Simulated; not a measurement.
# YSe: the cost of one run

Computed with an electronic-structure code (reference: DFT r2SCAN, plane waves, PAW, scalar-relativistic, no spin polarisation, unless a step's input says otherwise).

### 1 The starting structure

The structure is triclinic, space group P1 (No. 1). Conventional cell: a = 3.892 Å, b = 3.918 Å, c = 4.011 Å, α = 90.38°, β = 118.77°, γ = 119.17°. Around Y (site symmetry 1) lie 6 Se at 2.71 to 2.87 Å. Se (site symmetry 1) has 6 Y at 2.71 to 2.87 Å as nearest neighbours.

Cell or atoms stand a little off a more symmetric structure (Fm-3m at a tolerance of 0.3 Å), so results at this geometry aren't those of that ideal crystal.

Structure file:

```
CELL_PARAMETERS angstrom
-0.05761 2.88916 2.85293
2.77982 0.03444 2.76088
2.78721 2.80450 0.02704
ATOMIC_POSITIONS crystal
Y 0.51252 0.47990 0.51017
Se 0.02192 0.99964 0.98451
```

### 2 Reference

Contents of input.yaml:

```yaml
crystal:
  lattice:
    - [-0.057614, 2.88915938, 2.85293376]
    - [2.77981582, 0.03444318, 2.76087658]
    - [2.78721367, 2.80450104, 0.02704434]
  atoms:
    - { symbol: "Y", position: [0.512522, 0.479895, 0.510174] }
    - { symbol: Se, position: [0.021924, 0.999636, 0.984508] }
kpoints:
  mp_grid: { grid: [5, 6, 6], shift: [0.5, 0.5, 0.5] }
magnetization:
  spin_polarized: false
scf:
  occupations: { method: fermi_dirac }
hamiltonian:
  pseudopotentials: { kind: paw }
  xc: r2scan
basis:
  ecutwfc: 500
output:
  forces: true
  stress: true
  eigenvalues: true
```

Started as:

```
> dft run input.yaml --threads 1 --pin off --max-ram 2560MiB --backend cpu --events-out ev --progress --plain --runs-dir out
```

What time and memory should one allow on 1 thread of AMD EPYC 7R43 (Zen 3), shared host?

About 29 s, with a peak of 0.56 GiB.
